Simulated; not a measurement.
Single points with HSE06, PAW, spin-restricted, at the geometries given.

Problem. Rank them by the largest force on an atom, smallest first.
A.
LuAu (420 eV, 2×2×3 mesh on the cell that ran, as a rule the primitive one, fermi-dirac 0.1 eV)
```
CELL_PARAMETERS angstrom
7.15345 3.56638 -0.01521
-0.01484 7.16245 -0.00040
-0.00751 -0.00020 3.58788
ATOMIC_POSITIONS crystal
Au 0.00068 0.99602 0.99383
Au 0.99946 0.49919 0.00524
Au 0.49532 0.25292 0.00370
Au 0.49510 0.75288 0.02372
Lu 0.24545 0.13054 0.50116
Lu 0.24781 0.62542 0.49472
Lu 0.75753 0.37782 0.49513
Lu 0.75029 0.87719 0.49648
```
B.
ScAs (420 eV, 3×3×3 mesh on the cell that ran, as a rule the primitive one, fermi-dirac 0.1 eV)
```cif
data_structure
_symmetry_space_group_name_H-M 'Pm-3m'
_symmetry_Int_Tables_number 221
_cell_length_a 3.4277
_cell_length_b 3.4277
_cell_length_c 3.4277
_cell_angle_alpha 90.000
_cell_angle_beta 90.000
_cell_angle_gamma 90.000
_cell_volume 40.27
loop_
_atom_site_label
_atom_site_type_symbol
_atom_site_symmetry_multiplicity
_atom_site_Wyckoff_symbol
_atom_site_fract_x
_atom_site_fract_y
_atom_site_fract_z
_atom_site_occupancy
Sc1 Sc 1 b 0.50000 0.50000 0.50000 1
As1 As 1 a 0.00000 0.00000 0.00000 1
```
C.
ZnSnSb2 (420 eV, 2×2×2 mesh on the cell that ran, as a rule the primitive one, fermi-dirac 0.1 eV)
```cif
data_structure
_symmetry_space_group_name_H-M 'I-42d'
_symmetry_Int_Tables_number 122
_cell_length_a 6.2681
_cell_length_b 6.2681
_cell_length_c 12.5362
_cell_angle_alpha 90.000
_cell_angle_beta 90.000
_cell_angle_gamma 90.000
_cell_volume 492.54
loop_
_atom_site_label
_atom_site_type_symbol
_atom_site_symmetry_multiplicity
_atom_site_Wyckoff_symbol
_atom_site_fract_x
_atom_site_fract_y
_atom_site_fract_z
_atom_site_occupancy
Sn1 Sn 4 b 0.50000 0.50000 0.00000 1
Sb1 Sb 8 d 0.73700 0.75000 0.62500 1
Zn1 Zn 4 a 0.00000 0.00000 0.00000 1
```

Solution. B (0.00 eV/Å), A (0.36 eV/Å), C (0.51 eV/Å).

Origins: LuAu, a known structure type with other elements, at an estimated volume; ScAs, a known structure type with other elements, at an estimated volume; ZnSnSb2, a known structure type with other elements, at an estimated volume. Caveats for one or more cells: the exchange threshold is loose for a stress; the SCF threshold is loose for a stress; hybrid functional on a coarse k mesh.

Run times: 3 timed runs behind this (inputs of 2 to 8 atoms) needed 9.8 s to 3.9 min of wall time each, on 2 threads (processor not recorded). The program was a development build.
